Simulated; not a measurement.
Method: DFT PBE, scalar-relativistic, plane waves, PAW. Several structures of Ge₃I were relaxed, and the powder pattern of one of them was computed from 10° to 70° in 2θ (λ = 1.5406 Å; lines under 1 % are left out).

Cu Kα1 powder pattern (kinematic, no thermal factors).
2θ (°) (relative intensity): 10.77 (5), 21.64 (20), 24.25 (67), 26.60 (39), 32.71 (15), 34.56 (82), 36.30 (1), 41.13 (100), 41.15 (15), 44.10 (2), 48.32 (20), 49.68 (29), 54.79 (6), 56.03 (13), 57.20 (4), 57.24 (9), 60.76 (10), 61.88 (5), 66.41 (47), 68.54 (5), 68.58 (2)

Problem. Which structure gives it?
A.

Space group P6mm (No. 183). a = 4.539 Å, b = 4.539 Å, c = 7.012 Å, α = 90.00°, β = 90.00°, γ = 120.00°
| atom | site | symmetry | x | y | z |
| --- | --- | --- | --- | --- | --- |
| Ge | 1a | 6mm | 0.0000 | 0.0000 | 0.5025 |
| Ge | 2b | 3m. | 0.3333 | 0.6667 | 0.3138 |
| I | 1a | 6mm | 0.0000 | 0.0000 | 0.8775 |

B.

Space group P4/nmm:1 (No. 129). a = 5.186 Å, b = 5.186 Å, c = 8.208 Å, α = 90.00°, β = 90.00°, γ = 90.00°
```
atom  site  symmetry       x       y       z
  Ge    2b      -4m2  0.0000  0.0000  0.5000
  Ge    2c       4mm  0.0000  0.5000  0.6619
  Ge    2c       4mm  0.0000  0.5000  0.3397
   I    2c       4mm  0.0000  0.5000  0.0015
```

C.

Space group P-3m1 (No. 164). a = 3.979 Å, b = 3.979 Å, c = 7.530 Å, α = 90.00°, β = 90.00°, γ = 120.00°
| atom | site | symmetry | x | y | z |
| --- | --- | --- | --- | --- | --- |
| Ge | 2d | 3m. | 0.3333 | 0.6667 | 0.1837 |
| Ge | 1a | -3m. | 0.0000 | 0.0000 | 0.0000 |
| I | 1b | -3m. | 0.0000 | 0.0000 | 0.5000 |

Solution. B. Its strongest line, at 2θ = 41.13°, has d = λ/(2 sin θ) = 2.193 Å and is the (1 1 3) reflection of the conventional P4/nmm cell with a = 5.186 Å, c = 8.208 Å. The others have their strongest lines at 26.0° (A); 35.3° (C).

The cells needn't be stable.
